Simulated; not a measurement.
A free-standing honeycomb monolayer of ZnS, relaxed with r2SCAN in a PAW code. The sheet's in-plane cell has a = 3.851 Å, b = 3.851 Å (γ = 120.0°), and its outermost atoms lie 0.00 Å apart along the normal. Around Zn lie 3 S at 2.22 Å; around S lie 3 Zn at 2.22 Å.

The axes x, y and z are those of this cell:
```
CELL_PARAMETERS angstrom
3.85069 0.00000 0.00000
-1.92535 3.33480 0.00000
0.00000 0.00000 24.60000
ATOMIC_POSITIONS crystal
Zn 0.33333 0.66667 0.33332
S 0.66667 0.33333 0.33335
```
Periodic in the plane only; c spans the vacuum.

Unstrained: PBE gives a direct gap of 2.652 eV at Γ. r2SCAN gives a direct gap of 3.214 eV at Γ. With HSE06 the gap is 3.932 eV and direct, at Γ. Meshes: PBE 12×12×1, r2SCAN 12×12×1, HSE06 6×6×1. Strains are changes of length per length, and xy shears are angles. After each strain the atoms were relaxed again with r2SCAN within the symmetry that the strain leaves, so tilts or polar shifts that break it weren't tested; points keep the names that they have in the unstrained zone. The cell comes from a prototype generator: it can be a known phase or a hypothetical one. Spin polarisation is off.

Q: Apply xy shear, engineering strain (angle) -2.5 %. How far does the gap move, against the unstrained cell?

A: PBE: the gap goes from 2.652 to 2.549 eV (-0.103 eV). r2SCAN: the gap goes from 3.214 to 3.108 eV (-0.106 eV). HSE06: the gap goes from 3.932 to 3.826 eV (-0.106 eV). The r2SCAN energy rises by 1.9 meV an atom.

Q: Apply in-plane biaxial +4.0 %. How far does the gap move, against the unstrained cell?

A: PBE: the gap goes from 2.652 to 2.120 eV (-0.532 eV); it turns from direct (Γ) to indirect (K → Γ). r2SCAN: the gap goes from 3.214 to 2.704 eV (-0.510 eV); it turns from direct (Γ) to indirect (K → Γ). HSE06: the gap goes from 3.932 to 3.427 eV (-0.505 eV); it turns from direct (Γ) to indirect (K → Γ); least and direct gap lie within 0.04 eV, so its kind isn't settled. The r2SCAN energy rises by 55.1 meV an atom.

Q: Apply in-plane biaxial -4.0 %. How far does the gap move, against the unstrained cell?

A: PBE: the gap goes from 2.652 to 2.986 eV (+0.334 eV). r2SCAN: the gap goes from 3.214 to 3.532 eV (+0.318 eV). HSE06: the gap goes from 3.932 to 4.192 eV (+0.260 eV). The r2SCAN energy rises by 71.7 meV an atom.

Q: Estimate what uniaxial -1.0 % along x, other directions held does to the gap.

A: PBE: the gap goes from 2.652 to 2.665 eV (+0.013 eV). r2SCAN: the gap goes from 3.214 to 3.227 eV (+0.013 eV). HSE06: the gap goes from 3.932 to 3.945 eV (+0.013 eV). The r2SCAN energy rises by 1.4 meV an atom.

The meshes of the hybrids are coarse, so their gaps aren't converged to the digits shown.

For some runs the program warns that the potential is rough where the density is thin, which bears on empty states near the vacuum.

Wall-clock times with 2 atoms in the input: PBE single point (5 runs), 2.7 to 9 s each; r2SCAN single point (5 runs), 6.4 to 22 s each; HSE06 single point (5 runs), 45 to 93 s each. They ran on 4 threads of Arm Neoverse V2. Launch command: `dft run input.yaml --threads 4 --pin off --max-ram 5529MiB --backend cpu --events-out ev --progress --plain --runs-dir out`. The times give a sense of scale, and aren't a controlled comparison. The hosts were shared, so the times are rough. The program was a development build.
